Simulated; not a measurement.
Level of theory: DFT PBE, scalar-relativistic, plane waves, PAW. Several structures of Ga2SnO4 were relaxed, and the powder pattern of one of them was computed from 10° to 70° in 2θ (λ = 1.5406 Å; lines under 1 % are left out).

Cu Kα1 powder pattern (kinematic, no thermal factors).
2θ (°) (relative intensity): 15.62 (7), 21.51 (56), 31.07 (21), 31.54 (17), 32.62 (100), 40.69 (15), 42.99 (2), 44.86 (8), 46.48 (14), 52.06 (10), 52.37 (32), 56.85 (19), 58.90 (12), 60.84 (3), 62.16 (6), 63.45 (3), 64.79 (1), 65.84 (3), 68.10 (2), 68.36 (8), 68.97 (21)

Question: Which structure gives it?
A. Space group I-42m (No. 121), tetragonal, a = 4.431 Å, c = 11.338 Å. Ga is surrounded by 4 O at 1.89 Å; Sn is surrounded by 4 O at 2.35 Å; O has 2 Ga at 1.89 Å and 1 Sn at 2.35 Å.
B. Space group Fmmm (No. 69), orthorhombic, a = 5.412 Å, b = 10.305 Å, c = 10.356 Å. Ga is surrounded by 4 O at 1.89 Å; around Sn lie 4 O at 2.33 Å; O is surrounded by 2 Ga at 1.89 Å and 1 Sn at 2.33 Å.
C. Space group P1 (No. 1), triclinic, a = 5.238 Å, b = 5.252 Å, c = 5.287 Å, α = 65.4°, β = 63.8°, γ = 65.6°. Around Ga on its first site lie 4 O at 1.83–1.90 Å; around Sn lie 3 O at 2.17–2.21 Å; around O on its first site lie 2 Ga at 1.83–1.84 Å; 4 more sites not described.

Answer: A. Its strongest line, at 2θ = 32.62°, has d = λ/(2 sin θ) = 2.742 Å and is the (1 1 2) reflection of the conventional I-42m cell with a = 4.431 Å, c = 11.338 Å. The others have their strongest lines at 24.4° (B); 31.4° (C).

The cells needn't be stable.
